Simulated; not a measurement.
Notes on CsBiF6

```xyz
8
Lattice="3.8422 2.2183 2.6203 -3.8422 2.2183 2.6203 0.0000 -4.4366 2.6203" Properties=species:S:1:pos:R:3 pbc="T T T"
Bi    0.0000    0.0000    0.0000
Cs    0.0000    0.0000    3.9304
F    -0.2805    2.8816    4.2134
F    -2.3553   -1.6837    4.2134
F     2.6358   -1.1979    4.2134
F     0.2805   -2.8816    3.6474
F     2.3553    1.6837    3.6474
F    -2.6358    1.1979    3.6474
```

Single point with PBE, no spin polarisation. Cutoff 420 eV, PAW datasets, 5×5×5 Γ-centred k mesh, fermi-dirac filling (width 0.1 eV).

(1) Metal or insulator? Give the gap.

(2) Which orbitals make up the band edges?

(3) Is it stable against the elements?

(4) Which atom feels the largest force, and which way?

(5) How is the charge shared?

Origin: a known structure type with other elements, at an estimated volume, so it need not be a known compound. Caveats: no spin-orbit coupling, which can shift this gap by tenths of an eV; atoms or cell far from equilibrium.

Results:

(1) The gap is 5.14 eV, direct at the points sampled. A semilocal functional usually gives too small a gap.

(2) Within 0.7 eV of the edges, the states project mainly on F p (95 %) below the gap and on F p (46 %) and Bi s (42 %) above it.

(3) -1.98 eV an atom against the elements' usual phases (free molecules for gases, crystals otherwise, with no correction for O₂ or N₂), so it is bound against them; other compounds may still compete. Relaxing would lower it.

(4) The largest is on F3 (and as large on other atoms): 3.96 eV/Å, components (-0.61, -2.98, -2.54). It makes 173° with the line to a nearest neighbour, Bi1 at 1.88 Å, pointing away from it.

(5) Bader charges in e: Cs +0.95, Bi +3.10, F -0.67. In the mean Bi gives up most and F takes most.

Timing: the run behind this (8 atoms in its input) took 43 s of wall time on one thread (processor not recorded). The program was a development build.
